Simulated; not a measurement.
Level of theory: DFT PBE, scalar-relativistic, plane waves, PAW, and for the lanthanide a 4f-in-core norm-conserving potential. All cells share a 660 eV cutoff and Γ-centred k meshes spaced about 0.3 Å⁻¹ or finer (0.25 for metals, 2π included). No spin polarisation.

A search over trial structures of Nd2H3 gave this relaxed cell.

```cif
data_structure
_symmetry_space_group_name_H-M 'R3m:H'
_symmetry_Int_Tables_number 160
_cell_length_a 3.8507
_cell_length_b 3.8507
_cell_length_c 19.0678
_cell_angle_alpha 90.000
_cell_angle_beta 90.000
_cell_angle_gamma 120.000
_cell_volume 244.86
loop_
_atom_site_label
_atom_site_type_symbol
_atom_site_symmetry_multiplicity
_atom_site_Wyckoff_symbol
_atom_site_fract_x
_atom_site_fract_y
_atom_site_fract_z
_atom_site_occupancy
Nd1 Nd 3 a 0.00000 0.00000 0.22246 1
Nd2 Nd 3 a 0.66667 0.33333 0.05403 1
H1 H 3 a 0.33333 0.66667 0.01232 1
H2 H 3 a 0.33333 0.66667 0.26501 1
H3 H 3 a 0.00000 0.00000 0.09669 1
```

Question: Is it a true minimum?

Answer: As far as tested, yes. The phonons at Γ show no imaginary mode. (Phonon run: 12×12×12 k mesh, Gaussian smearing of 0.10 eV.) After random moves of the atoms it relaxes back. Other q points weren't tested. The optical modes at Γ run from 65 to 1014 cm⁻¹. Nd on its first site is surrounded by 5 H at 2.35–2.40 Å; Nd on its second site has 7 H at 2.33–2.37 Å; H on its first site has 4 Nd at 2.35–2.36 Å and 6 H at 2.70–2.74 Å; H on its second site has 4 Nd at 2.33–2.37 Å and 3 H at 2.70 Å; 1 more site not described.

Phonons of metals hang on the k mesh and the smearing.

The lanthanide is trivalent by construction, without f bands, f moments or other valences.

Wall-clock times, where recorded: PBE cell relaxation (5 atoms), 3 min on one thread; PBE phonon run, 13 min on 3 threads. They ran on Arm Neoverse V1. Launch command of the longer: `dft run input.yaml --threads 3 --pin off --max-ram 8448MiB --backend cpu --events-out ev --progress --plain --runs-dir out`. This isn't a like-for-like benchmark. The hosts were shared, and the program was a development build.
